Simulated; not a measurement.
Level of theory: DFT PBE, scalar-relativistic, plane waves, PAW. All cells share a 420 eV cutoff and Γ-centred k meshes spaced at most about 0.3 Å⁻¹ (about 0.25 or finer for metals, 2π included). No spin polarisation.

Temperature and zero-point effects are left out.

Compare these two cells of Al3BP2, each relaxed at this level.

1.

Space group Cc (No. 9). a = 9.385 Å, b = 3.774 Å, c = 12.868 Å, α = 90.00°, β = 100.87°, γ = 90.00°
```tsv
atom	site	symmetry	x	y	z
Al	4a	1	0.3453	0.0711	0.3175
Al	4a	1	0.4435	0.6045	0.1332
Al	4a	1	0.0551	0.8682	0.9383
B	4a	1	0.4242	0.5710	0.2894
P	4a	1	0.1421	0.3558	0.0528
P	4a	1	0.3409	0.9124	0.5180
```

2.

Space group R-3m:H (No. 166). a = 6.204 Å, b = 6.204 Å, c = 8.282 Å, α = 90.00°, β = 90.00°, γ = 120.00°
```tsv
atom	site	symmetry	x	y	z
Al	9e	.2/m	0.0000	0.5000	0.0000
B	3b	-3m	0.3333	0.6667	0.1667
P	6c	3m	0.3333	0.6667	0.7962
```

**Question.** Which form is favoured at zero pressure, and by what margin per atom?

**Answer.** Cell 1 is lower, by 53 meV/atom. Cell 1 has space group Cc (No. 9), 18.7 Å³/atom and a gap of 0.25 eV on its mesh; cell 2 has space group R-3m (No. 166), 15.3 Å³/atom and no gap. Counting B or P atoms around Al (for each partner element, those within 1.25 times its shortest distance or 1.15 times the sum of covalent radii, where it is the nearest in units of that sum or under 1.3; a plus sign parts groups by distance over the sum of covalent radii; a slash parts the counts of unlike sites), cell 1 has Al 2+1/4+1/5 and cell 2 has Al 4. Cell 1 and cell 2 both hold P–P pairs. The lower one is the more open, so pressure narrows the difference. Even the lower one lies +0.10 eV/atom against the reference forms of the elements (uncorrected), so neither is stable at this level. In cell 1, Al on its first site has 2 B at 2.08 Å and 1 P at 2.66 Å; B is surrounded by 4 Al at 2.06–2.08 Å; P on its first site is surrounded by 1 P at 2.24 Å, 3 Al at 2.40–2.48 Å and 1 P at 2.91 Å; 3 more sites not described. In cell 2, Al has 2 B at 2.26 Å and 2 P at 2.46 Å; B has 6 Al at 2.26 Å; P is surrounded by 1 P at 2.15 Å and 3 Al at 2.46 Å. Origin: cell 1, invented, then shaken at random and relaxed again; cell 2, invented. Shaken at random and relaxed again, cell 2 falls into a cell with space group P1 (No. 1), 285 meV/atom lower and the lowest form computed, so it is a saddle point or a shallow minimum.

Kohn–Sham gaps at this level usually fall short of measured ones. Cells without such a test can be saddle points. Some candidate types were left out of the draw beforehand, so a known form may be missing.
